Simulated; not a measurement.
## (Y,Sc)2O3: orderings on the B-type lattice

Small ordered supercells, each relaxed with r2SCAN; x is the share of Sc. They stand for particular orderings, not for the random alloy. Simulated, non-magnetic, generated structures, which need not be known phases.

- Y5ScO9 (Cm, 15 atoms): space group Cm (No. 8), monoclinic; a = 13.843 Å, b = 3.446 Å, c = 8.535 Å, β = 101.1° in the conventional setting, 13.32 Å³ an atom. Y is surrounded by 7 O at 2.23–2.47 Å; Y is surrounded by 7 O at 2.20–2.57 Å; Y is surrounded by 6 O at 2.18–2.44 Å; Y is surrounded by 7 O at 2.22–2.62 Å; Sc is surrounded by 6 O at 2.03–2.45 Å; O is surrounded by 1 Sc at 2.07 Å and 4 Y at 2.41–2.45 Å; O is surrounded by 1 Sc at 2.03 Å and 3 Y at 2.26–2.28 Å (further sites aren't listed).
- Y4Sc2O9 (Cm, 15 atoms): it is monoclinic, Cm (No. 8); a = 13.791 Å, b = 3.384 Å, c = 8.422 Å, β = 100.7° in the conventional setting, 12.88 Å³ an atom. Around Y lie 7 O at 2.22–2.49 Å; around Y lie 7 O at 2.20–2.51 Å; around Y lie 6 O at 2.20–2.37 Å; around Y lie 7 O at 2.21–2.54 Å; around Sc lie 6 O at 2.04–2.30 Å; around Sc lie 6 O at 2.06–2.38 Å; around O lie 1 Sc at 2.09 Å and 4 Y at 2.40–2.41 Å; around O lie 3 Sc at 2.06–2.17 Å and 1 Y at 2.30 Å (further sites aren't listed).
- Y4Sc2O9 (C2/m, 15 atoms): the symmetry is C2/m (No. 12, monoclinic); a = 13.755 Å, b = 3.399 Å, c = 8.354 Å, β = 99.4° in the conventional setting, 12.85 Å³ an atom. Y has 7 O at 2.23–2.54 Å; Y has 6 O at 2.17–2.38 Å; Sc has 7 O at 2.09–2.78 Å; O has 3 Y at 2.28–2.39 Å and 2 Sc at 2.36 Å; O has 3 Sc at 2.09–2.13 Å and 1 Y at 2.22 Å; O has 1 Sc at 2.10 Å and 3 Y at 2.27–2.54 Å; O has 4 Y at 2.17–2.35 Å; O has 4 Y at 2.38 Å and 2 Sc at 2.78 Å.
- Y2Sc4O9 (C2/m, 15 atoms): it is monoclinic, C2/m (No. 12); a = 13.666 Å, b = 3.278 Å, c = 8.176 Å, β = 101.6° in the conventional setting, 11.96 Å³ an atom. Y has 7 O at 2.21–2.43 Å; Sc has 6 O at 2.07–2.27 Å; Sc has 7 O at 2.09–2.63 Å; O has 3 Sc at 2.07–2.30 Å and 2 Y at 2.38 Å; O has 4 Sc at 2.08–2.13 Å; O has 1 Sc at 2.09 Å and 3 Y at 2.21–2.43 Å; O has 2 Sc at 2.07 Å and 2 Y at 2.26–2.37 Å; O has 6 Sc at 2.27–2.63 Å.
- YSc5O9 (Cm, 15 atoms): the symmetry is Cm (No. 8, monoclinic); a = 13.448 Å, b = 3.237 Å, c = 8.088 Å, β = 101.1° in the conventional setting, 11.52 Å³ an atom. Y has 7 O at 2.17–2.44 Å; Sc has 7 O at 2.10–2.34 Å; Sc has 6 O at 2.05–2.26 Å; Sc has 7 O at 2.08–2.67 Å; Sc has 7 O at 2.06–2.52 Å; Sc has 6 O at 2.04–2.27 Å; O has 3 Sc at 2.10–2.26 Å and 2 Y at 2.37 Å; O has 4 Sc at 2.04–2.10 Å (further sites aren't listed).

d is direct, i indirect.
```json
{"cell": "Y5ScO9 (Cm, 15 atoms)", "x": "0.167", "volume (Å³/atom)": "13.32", "gap, PBE (eV)": "3.91 i (Γ → Y₂)", "gap, r2SCAN (eV)": "4.42 i (Γ → Y₂)", "gap, HSE06 (eV)": "5.50 i (Γ → Y₂)"}
{"cell": "Y4Sc2O9 (Cm, 15 atoms)", "x": "0.333", "volume (Å³/atom)": "12.88", "gap, PBE (eV)": "3.81 i (Γ → Y₂)", "gap, r2SCAN (eV)": "4.32 i (Γ → Y₂)", "gap, HSE06 (eV)": "5.40 i (Γ → Y₂)"}
{"cell": "Y4Sc2O9 (C2/m, 15 atoms)", "x": "0.333", "volume (Å³/atom)": "12.85", "gap, PBE (eV)": "3.86 i (Γ → Y₂)", "gap, r2SCAN (eV)": "4.37 i (Γ → Y₂)", "gap, HSE06 (eV)": "5.44 i (Γ → Y₂)"}
{"cell": "Y2Sc4O9 (C2/m, 15 atoms)", "x": "0.667", "volume (Å³/atom)": "11.96", "gap, PBE (eV)": "3.50 i (Γ → Y₂)", "gap, r2SCAN (eV)": "4.00 i (Γ → Y₂)", "gap, HSE06 (eV)": "5.13 i (Γ → Y₂)"}
{"cell": "YSc5O9 (Cm, 15 atoms)", "x": "0.833", "volume (Å³/atom)": "11.52", "gap, PBE (eV)": "3.54 i (Γ → Y₂)", "gap, r2SCAN (eV)": "4.04 i (Γ → Y₂)", "gap, HSE06 (eV)": "5.19 i (Γ → Y₂)"}
```

(1) Which of the orderings at x = 0.333 has the lowest r2SCAN energy?

Answers

(1) Y4Sc2O9 (Cm, 15 atoms); above it Y4Sc2O9 (C2/m, 15 atoms) by 25 meV an atom.

The meshes of the hybrids are coarse, so their gaps aren't converged to the digits shown.

Wall times with 15 atoms in the input: PBE band structure (5 runs), 6.2 to 29 s each; r2SCAN single point (5 runs), 6.5 to 83 s each; r2SCAN relaxation (5 runs), 30 s to 4.4 min each; PBE relaxation (5 runs), 48 s to 6.3 min each; HSE06 single point (5 runs), 79 s to 2.9 min each. They ran on one NVIDIA H100 GPU, with 2 threads of AMD EPYC 7R13 (Zen 3). This isn't a like-for-like benchmark. The hosts were shared, and the program was a development build.
